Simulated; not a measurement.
Theory: DFT PBE, scalar-relativistic, plane waves, PAW. All cells share a 420 eV cutoff and Γ-centred k meshes spaced at most about 0.3 Å⁻¹ (about 0.25 or finer for metals, 2π included). No spin polarisation.

All energies are static (0 K, no zero-point motion).

Two forms of MoW₄ were relaxed alike.

A. Space group Fmmm (No. 69), orthorhombic, a = 3.180 Å, b = 4.491 Å, c = 22.502 Å. Mo has 4 W at 2.75 Å, 4 Mo at 2.75 Å, 4 W at 3.17 Å and 2 Mo at 3.18 Å; W on its first site is surrounded by 8 W at 2.75–2.76 Å and 6 W at 3.18 Å; around W on its second site lie 2 Mo at 2.75 Å, 6 W at 2.75–2.76 Å, 2 Mo at 3.17 Å and 4 W at 3.18 Å.

B. Space group R-3m (No. 166), trigonal, a = 4.497 Å, c = 13.765 Å. Mo has 8 W at 2.75 Å and 6 W at 3.18 Å; around W on its first site lie 5 W at 2.75–2.76 Å, 3 Mo at 2.75 Å and 6 W at 3.18 Å; W on its second site has 1 Mo at 2.75 Å, 7 W at 2.75 Å, 3 W at 3.18 Å and 3 Mo at 3.18 Å.

Problem. Which arrangement of the elements on these sites is preferred, and by what margin?

Solution. They are level within the accuracy (under 1 meV/atom apart). The two share one framework of sites and differ in which element sits where. A has Mo and W ordered on bcc sites, space group Fmmm (No. 69), 16.1 Å³/atom and no gap on its mesh; B has Mo and W ordered on bcc sites, space group R-3m (No. 166), 16.1 Å³/atom and no gap. Counting all near atoms (those within 1.25 times the shortest distance at each site; a plus sign parts nearer from farther groups), A and B both have Mo 8+6, W 8+6. Both come from invented guesses.

For metals, differences of a few meV/atom aren't resolved. These runs have no spin–orbit coupling, which can matter for W. Cells relaxed within their symmetry can be saddle points.
